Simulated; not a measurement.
# CuO (P-6m2): reference runs

Aim: a first look at CuO with PBE, on the cell as given and on a disturbed one.

Program: an electronic-structure code. These are calculated values, not measurements. Logs are shortened: lines on timing, memory, paths and dates and some standing lists are left out, and cuts for length are marked.

### 1 Starting point

It takes space group P-6m2 (No. 187, hexagonal). Conventional cell: a = 2.836 Å, b = 2.836 Å, c = 2.768 Å, α = 90.00°, β = 90.00°, γ = 120.00°. Cu (site symmetry -6m2) has 6 O at 2.14 Å as nearest neighbours. Around O (site symmetry -6m2) lie 6 Cu at 2.14 Å.

Measurements of this composition are mostly on another form, of space group No. 15.

### 2 Single point, PBE

Contents of input.yaml:

```yaml
crystal:
  lattice:
    - [2.83632511, 0.0, 0.0]
    - [-1.41816255, 2.4563296, 0.0]
    - [0.0, 0.0, 2.76811278]
  atoms:
    - { symbol: Cu, position: [0.0, 0.0, 0.0] }
    - { symbol: O, position: [0.6666666667, 0.3333333333, 0.5] }
kpoints:
  mp_grid: { grid: [11, 11, 10] }
scf:
  occupations: { method: fermi_dirac, width: 0.05 }
hamiltonian:
  xc: pbe
  pseudopotentials: { kind: all_electron, lapw: { basis_error: 0.001 } }
output:
  forces: true
  stress: true
  eigenvalues: true
  populations: true
```

Potentials or basis: all-electron LAPW, scalar-relativistic.

The run is started by

```sh
> dft run input.yaml --threads 1 --pin off --max-ram 3072MiB --backend cpu --events-out ev --progress --plain --runs-dir out
```

Standard output:

```text
Warning: RAYON_NUM_THREADS=1 ignored (pool sized by the plan → 1); use --threads N
Cu: projections on atomic orbitals take those of the free atom 1s2 2s2 2p6 3s2 3p6 3d10 4s1, of charge +0.00 (hamiltonian.pseudopotentials.projection_atoms)
O: projections on atomic orbitals take those of the free atom 1s2 2s2 2p4, of charge +0.00 (hamiltonian.pseudopotentials.projection_atoms)
LAPW: plane waves up to 9.697 Å⁻¹, error target 1.0e-3 eV per atom; small_component_spin mean_spin; O in spheres of 0.969 Å, 8 of its electrons in bands, Dirac shells []; Cu in spheres of 1.175 Å, 19 of its electrons in bands, Dirac shells [] (how accurate: hamiltonian.pseudopotentials.lapw.basis_error, Limitations)
Engine: dft, x86_64-unknown-linux-gnu
Pseudopotentials: kind: all_electron
Pseudopotential: Cu, LAPW, valence charge 19, lapw/all_electron/scalar/gaussian/Cu, Koelling and Harmon's equation, gaussian nucleus
Pseudopotential: O, LAPW, valence charge 8, lapw/all_electron/scalar/gaussian/O, Koelling and Harmon's equation, gaussian nucleus
Functional definition: PBE
  parameter kappa = 0.804
  parameter beta = 0.06672455060314922
  exchange = pbe_x(kappa = kappa, mu = beta*pi^2/3)
  correlation = pbe_c(beta = beta)
Crystal: 2 atoms, lattice volume = 19.285 Å³
Basis set: ecut = 358.2758522482486 eV, 315 PW (Γ), exchange–correlation at level 2
Bands: 18, of which v1, the nominal top of the filled ones, is band 14 counted from 1 (13 counted from 0)
Symmetry: 12 space group operations
Space group: P-6m2 (ITA 187), of the structure as read, at distance tolerance 2.7e-5 Å
k-points: 96 of 1210 (time reversal used)
Non-local potential: Cu, projectors of the file, none
Non-local potential: O, projectors of the file, none
Initial density: superposition of atomic densities (chi_scale 0.1, normalization cell, long waves kept (reshape's long-wave potential 0.00 eV rms))
Initial wavefunctions: plane waves of lowest kinetic energy (no species holds an atomic orbital)
Functional: x = pbe(κ = 0.804, μ = 0.2195149727645171), c = pbe(β = 0.06672455060314922)
iter 1 solved again at ethr=1.91e-2 eV; its pass at ethr=1.00e-1 eV (dr2=5.16e0 eV) is discarded
SCF iter   1: F=—  HF=-47083.626830 eV  |F-HF|=—  |Δ(HF+E_count)|=         —  Δρ=1.49e-1  dr2=5.16e0  ethr=1.91e-2  ⟨swp⟩=2.0  Hψ=11241  notcnv=0
preconditioner: auto → none  [metal: Δε(μ)=0.004 eV  Ē_g=14.457 eV  σ=0.050 eV  W_gap=0.02  n_scr=8 (ndim 8)  ℏωp=34.9 eV  f_vac=0.000  D(μ)=4.54/eV (n_scr^D=82)  sad-step TF]
SCF iter   2: F=—  HF=-47084.581101 eV  |F-HF|=—  |Δ(HF+E_count)|=   9.54e-1  Δρ=9.19e-2  dr2=1.61e0  ethr=1.91e-2  ⟨swp⟩=2.7  Hψ=5175  notcnv=0
iter 3 solved again at ethr=3.96e-5 eV; its pass at ethr=5.96e-3 eV (dr2=1.07e-2 eV) is discarded
SCF iter   3: F=—  HF=-47080.779441 eV  |F-HF|=—  |Δ(HF+E_count)|=    3.80e0  Δρ=1.27e-2  dr2=1.07e-2  ethr=3.96e-5  ⟨swp⟩=2.1  Hψ=8888  notcnv=0
SCF iter   4: F=—  HF=-47080.614303 eV  |F-HF|=—  |Δ(HF+E_count)|=         —  Δρ=1.09e-2  dr2=2.98e-2  ethr=3.96e-5  ⟨swp⟩=3.0  Hψ=5873  notcnv=0
the basis was enlarged: its passes take 326.1 KiB over the memory plan, 1 of 1 planned eigensolver slots
SCF iter   5: F=—  HF=-47080.610675 eV  |F-HF|=—  |Δ(HF+E_count)|=   3.63e-3  Δρ=4.09e-3  dr2=3.99e-3  ethr=3.96e-5  ⟨swp⟩=2.0  Hψ=5160  notcnv=0
SCF iter   6: F=—  HF=-47080.608737 eV  |F-HF|=—  |Δ(HF+E_count)|=   1.94e-3  Δρ=1.68e-3  dr2=6.74e-4  ethr=1.48e-5  ⟨swp⟩=2.0  Hψ=4795  notcnv=0
SCF iter   7: F=—  HF=-47080.608656 eV  |F-HF|=—  |Δ(HF+E_count)|=   8.10e-5  Δρ=1.17e-3  dr2=3.27e-4  ethr=2.50e-6  ⟨swp⟩=2.0  Hψ=4793  notcnv=0
SCF iter   8: F=—  HF=-47080.608542 eV  |F-HF|=—  |Δ(HF+E_count)|=   1.14e-4  Δρ=1.75e-4  dr2=7.39e-6  ethr=1.21e-6  ⟨swp⟩=2.0  Hψ=4793  notcnv=0
SCF iter   9: F=—  HF=-47080.608540 eV  |F-HF|=—  |Δ(HF+E_count)|=   1.49e-6  Δρ=4.11e-5  dr2=4.10e-7  ethr=2.74e-8  ⟨swp⟩=2.0  Hψ=4793  notcnv=0
SCF iter  10: F=-47080.608540 eV  HF=-47080.608540 eV  |F-HF|=1.52e-9  |Δ(HF+E_count)|=   1.41e-7  Δρ=1.82e-6  dr2=5.87e-10  ethr=1.52e-9  ⟨swp⟩=2.0  Hψ=4793  notcnv=0
SCF 1 converged in 10 iterations: F = -47080.608540 eV  dr2 = 5.87e-10
SCF converged after 10 iterations
Free energy (F): -47080.608540 eV
Harris-Foulkes:  -47080.608540 eV  (|F-HF|=1.52e-9)
Internal energy: -47080.584895 eV  (E = F + TS)
E sigma→0 (E₀):  -47080.596717 eV
Entropy (-TS):   -0.023646 eV (-11.823 meV/atom)
Fermi energy:    12.549288 eV
--- Per-component energies (eV) ---
  E_band       = -1392.167627
  E_kinetic    = 47850.751657
  E_xc         = -2071.651071
  E_electrostatic = -92859.685481  (all electrons and nuclei)
  E_smearing   = -0.023646  (= −TS)
  E_closure    = 0.000000  (closes the sum)
  E_atoms      = -47071.435960  (free atoms, spherical and without spin; not in F)
  Σ components = -47080.608540   (vs F -47080.608540, Δ=0.00e0)
  Basis errors (estimates in eV, not in F): energy 3.6e-4 per atom: plane waves 3.2e-4 (1.7e-4 summed), levels above the bands 7.8e-133, relativity 6.1e-8, radial functions 4.0e-5, core shells 3.2e-10; eigenvalues (radial functions only) 1.1e-5; not estimated: angular momenta, meshes, grids; target (lapw.basis_error) 1.0e-3; muffin-tin radii O 0.969 Å, Cu 1.175 Å
--- Forces (eV/Å), atoms counted from 1 ---
  atom   1  Cu     0.00000000    -0.00000000     0.00000000
  atom   2  O      0.00000000     0.00000000    -0.00000000
  max |Σ_I F_I| component: 1.39e-17 eV/Å
--- Stress (GPa, compression-positive) ---
        2.913290       0.000000      -0.000000
        0.000000       2.913290       0.000000
       -0.000000       0.000000      -7.416307
  P = ⅓ Tr σ = -0.5299 GPa (-5.299 kbar)
--- Band table (eV; the first three rows and the last of 96) ---
  k-point 0: bands = ["-493.6637", "-99.5206", "-57.0257", "-56.8274", "-56.8274", "-6.6935", "8.9701", "8.9701", "9.3534", "9.9212", "10.8317", "10.8317", "12.4074", "12.4074", "13.6035", "27.7045", "29.1927", "29.1927"]
  k-point 1: bands = ["-493.6637", "-99.5205", "-57.0278", "-56.8273", "-56.8273", "-6.6117", "8.6258", "9.0136", "9.0136", "10.0964", "10.7522", "10.7522", "12.4319", "12.4319", "14.2109", "27.0166", "29.4179", "29.4179"]
  k-point 2: bands = ["-493.6637", "-99.5201", "-57.0333", "-56.8269", "-56.8269", "-6.3872", "7.3103", "9.1263", "9.1263", "10.3693", "10.5769", "10.5769", "12.4628", "12.4628", "15.4523", "25.4389", "30.0847", "30.0847"]
  k-point 95: bands = ["-493.6637", "-99.5171", "-57.0442", "-56.8441", "-56.8397", "-4.8426", "6.7605", "6.8847", "8.3374", "10.4160", "10.9742", "11.0887", "12.0099", "13.0579", "18.4935", "20.3628", "25.1041", "27.3644"]
--- Löwdin populations: 2 sites ---
  site symbol       q [e]
     0     Cu     27.9801
     1      O      8.8929
  spilling = 0.003431 (of n_electrons = 37.000000)
```

Wall time 28 s (1 thread of AMD EPYC 7R43 (Zen 3), shared host); peak memory 0.36 GiB.

Results:

| Quantity | Value |
| --- | --- |
| Free energy | -47080.6085 eV |
| Pressure | -0.5 GPa |
| Band gap on the k mesh | none (metal or under the smearing width) |
| Loewdin charges | Cu +1.02; O -0.89 e |

Caveat: the atomic charges don't sum to the cell's charge; an odd number of electrons without spin polarisation forces a metal; a magnetic or distorted state may lie lower; the run has no spin polarisation; semilocal functionals often make such compounds metallic where correlation or magnetic order opens a gap, which also shifts bond lengths.

### 3 Single point, PBE (atoms moved at random, drawn with an rms of 0.05 Å)

input.yaml: that of step 2 with these lines changed.

```diff
@@ -6,4 +6,4 @@
   atoms:
-    - { symbol: Cu, position: [0.0, 0.0, 0.0] }
-    - { symbol: O, position: [0.6666666667, 0.3333333333, 0.5] }
+    - { symbol: Cu, position: [0.011865, 0.004601, -0.01911] }
+    - { symbol: O, position: [0.645275, 0.327836, 0.507611] }
 kpoints:
```

Potentials or basis: all-electron LAPW, scalar-relativistic.

The run is started by

```sh
> dft run input.yaml --threads 1 --pin off --max-ram 3072MiB --backend cpu --events-out ev --progress --plain --runs-dir out
```

Standard output:

```text
Warning: RAYON_NUM_THREADS=1 ignored (pool sized by the plan → 1); use --threads N
Cu: projections on atomic orbitals take those of the free atom 1s2 2s2 2p6 3s2 3p6 3d10 4s1, of charge +0.00 (hamiltonian.pseudopotentials.projection_atoms)
O: projections on atomic orbitals take those of the free atom 1s2 2s2 2p4, of charge +0.00 (hamiltonian.pseudopotentials.projection_atoms)
LAPW: plane waves up to 10.268 Å⁻¹, error target 1.0e-3 eV per atom; small_component_spin mean_spin; O in spheres of 0.916 Å, 8 of its electrons in bands, Dirac shells []; Cu in spheres of 1.118 Å, 19 of its electrons in bands, Dirac shells [] (how accurate: hamiltonian.pseudopotentials.lapw.basis_error, Limitations)
[... 9 set-up lines as earlier in the session ...]
Crystal: 2 atoms, lattice volume = 19.285 Å³
Basis set: ecut = 401.67271764576304 eV, 357 PW (Γ), exchange–correlation at level 2
Bands: 18, of which v1, the nominal top of the filled ones, is band 14 counted from 1 (13 counted from 0)
Symmetry: 1 space group operations
Space group: P1 (ITA 1), of the structure as read, at distance tolerance 2.7e-5 Å
k-points: 606 of 1210 (time reversal used)
[... 5 set-up lines as earlier in the session ...]
iter 1 solved again at ethr=2.22e-2 eV; its pass at ethr=1.00e-1 eV (dr2=5.99e0 eV) is discarded
SCF iter   1: F=—  HF=-47083.640550 eV  |F-HF|=—  |Δ(HF+E_count)|=         —  Δρ=1.59e-1  dr2=5.99e0  ethr=2.22e-2  ⟨swp⟩=2.0  Hψ=70281  notcnv=0
preconditioner: auto → none  [metal: Δε(μ)=0.003 eV  Ē_g=14.479 eV  σ=0.050 eV  W_gap=0.01  n_scr=8 (ndim 8)  ℏωp=34.9 eV  f_vac=0.000  D(μ)=4.36/eV (n_scr^D=82)  sad-step TF]
SCF iter   2: F=—  HF=-47084.193082 eV  |F-HF|=—  |Δ(HF+E_count)|=   5.53e-1  Δρ=9.44e-2  dr2=1.70e0  ethr=2.22e-2  ⟨swp⟩=2.4  Hψ=32377  notcnv=0
iter 3 solved again at ethr=5.51e-5 eV; its pass at ethr=6.30e-3 eV (dr2=1.49e-2 eV) is discarded
SCF iter   3: F=—  HF=-47080.733685 eV  |F-HF|=—  |Δ(HF+E_count)|=    3.46e0  Δρ=1.39e-2  dr2=1.49e-2  ethr=5.51e-5  ⟨swp⟩=2.0  Hψ=56663  notcnv=0
SCF iter   4: F=—  HF=-47080.606733 eV  |F-HF|=—  |Δ(HF+E_count)|=         —  Δρ=7.11e-3  dr2=1.17e-2  ethr=5.51e-5  ⟨swp⟩=2.9  Hψ=33783  notcnv=0
the basis was enlarged: its passes take 236.6 KiB over the memory plan, 1 of 1 planned eigensolver slots
SCF iter   5: F=—  HF=-47080.602848 eV  |F-HF|=—  |Δ(HF+E_count)|=   3.88e-3  Δρ=2.07e-3  dr2=9.59e-4  ethr=4.32e-5  ⟨swp⟩=2.0  Hψ=30404  notcnv=0
SCF iter   6: F=—  HF=-47080.602586 eV  |F-HF|=—  |Δ(HF+E_count)|=   2.62e-4  Δρ=1.83e-3  dr2=8.16e-4  ethr=3.55e-6  ⟨swp⟩=2.0  Hψ=30286  notcnv=0
SCF iter   7: F=—  HF=-47080.602373 eV  |F-HF|=—  |Δ(HF+E_count)|=   2.12e-4  Δρ=7.24e-4  dr2=1.28e-4  ethr=3.02e-6  ⟨swp⟩=2.0  Hψ=30282  notcnv=0
SCF iter   8: F=—  HF=-47080.602335 eV  |F-HF|=—  |Δ(HF+E_count)|=   3.82e-5  Δρ=1.20e-4  dr2=3.53e-6  ethr=4.72e-7  ⟨swp⟩=2.0  Hψ=30282  notcnv=0
SCF iter   9: F=—  HF=-47080.602334 eV  |F-HF|=—  |Δ(HF+E_count)|=   1.20e-6  Δρ=2.26e-5  dr2=1.24e-7  ethr=1.31e-8  ⟨swp⟩=2.0  Hψ=30282  notcnv=0
SCF iter  10: F=-47080.602334 eV  HF=-47080.602334 eV  |F-HF|=6.11e-10  |Δ(HF+E_count)|=   4.02e-8  Δρ=1.38e-6  dr2=4.23e-10  ethr=4.60e-10  ⟨swp⟩=2.0  Hψ=30282  notcnv=0
SCF 1 converged in 10 iterations: F = -47080.602334 eV  dr2 = 4.23e-10
SCF converged after 10 iterations
Free energy (F): -47080.602334 eV
Harris-Foulkes:  -47080.602334 eV  (|F-HF|=6.11e-10)
Internal energy: -47080.580093 eV  (E = F + TS)
E sigma→0 (E₀):  -47080.591213 eV
Entropy (-TS):   -0.022241 eV (-11.121 meV/atom)
Fermi energy:    12.573171 eV
--- Per-component energies (eV) ---
  E_band       = -1392.399492
  E_kinetic    = 47851.078452
  E_xc         = -2071.709069
  E_electrostatic = -92859.949476  (all electrons and nuclei)
  E_smearing   = -0.022241  (= −TS)
  E_closure    = 0.000000  (closes the sum)
  E_atoms      = -47071.435960  (free atoms, spherical and without spin; not in F)
  Σ components = -47080.602334   (vs F -47080.602334, Δ=0.00e0)
  Basis errors (estimates in eV, not in F): energy 4.0e-4 per atom: plane waves 3.5e-4 (2.0e-4 summed), levels above the bands 4.7e-132, relativity 4.9e-8, radial functions 4.1e-5, core shells 1.6e-9; eigenvalues (radial functions only) 7.2e-6; not estimated: angular momenta, meshes, grids; target (lapw.basis_error) 1.0e-3; muffin-tin radii O 0.916 Å, Cu 1.118 Å
--- Forces (eV/Å), atoms counted from 1 ---
  atom   1  Cu     0.05449895    -0.02577806     0.27320036
  atom   2  O     -0.05449993     0.02577746    -0.27319835
  max |Σ_I F_I| component: 2.01e-6 eV/Å
--- Stress (GPa, compression-positive) ---
        3.978496      -0.444666      -0.749120
       -0.444666       3.647824      -0.274948
       -0.749120      -0.274948      -6.440702
  P = ⅓ Tr σ = 0.3952 GPa (3.952 kbar)
--- Band table (eV; the first three rows and the last of 606) ---
  k-point 0: bands = ["-493.6557", "-99.5294", "-57.0305", "-56.9006", "-56.7754", "-6.7096", "8.9213", "8.9350", "9.2035", "10.0363", "10.8103", "10.8890", "12.2600", "12.5603", "13.6259", "27.5960", "28.9663", "29.4923"]
  k-point 1: bands = ["-493.6557", "-99.5292", "-57.0326", "-56.9005", "-56.7753", "-6.6280", "8.5389", "8.9795", "8.9905", "10.1297", "10.7002", "10.8200", "12.3439", "12.5420", "14.2300", "26.9486", "29.2088", "29.6861"]
  k-point 2: bands = ["-493.6557", "-99.5289", "-57.0380", "-56.9001", "-56.7749", "-6.4044", "7.2804", "9.0180", "9.1470", "10.3548", "10.5239", "10.6611", "12.4694", "12.4914", "15.4679", "25.4107", "29.9265", "30.2951"]
  k-point 605: bands = ["-493.6557", "-99.5274", "-57.0304", "-56.9209", "-56.7825", "-5.5179", "5.9645", "8.3150", "9.1282", "9.9473", "10.8414", "11.1702", "11.4728", "12.6328", "18.7083", "21.9050", "27.1051", "29.0838"]
--- Löwdin populations: 2 sites ---
  site symbol       q [e]
     0     Cu     27.9786
     1      O      8.8940
  spilling = 0.003443 (of n_electrons = 37.000000)
```

Wall time 3.7 min (1 thread of AMD EPYC 7R43 (Zen 3), shared host); peak memory 1 GiB.

What came out:

| Quantity | Value |
| --- | --- |
| Free energy | -47080.6023 eV |
| Pressure | 0.4 GPa |
| Largest force | 0.280 eV/Å |
| Band gap on the k mesh | none (metal or under the smearing width) |
| Loewdin charges | Cu +1.02; O -0.89 e |

Forces in eV/Å, atoms in the order of the input:
```
Cu   0.054 -0.026  0.273
O   -0.054  0.026 -0.273
```

Stress tensor (GPa, compression positive):
```
 3.98 -0.44 -0.75
-0.44  3.65 -0.27
-0.75 -0.27 -6.44
```

Caveat: the atomic charges don't sum to the cell's charge; an odd number of electrons without spin polarisation forces a metal; a magnetic or distorted state may lie lower; the run has no spin polarisation; semilocal functionals often make such compounds metallic where correlation or magnetic order opens a gap, which also shifts bond lengths.
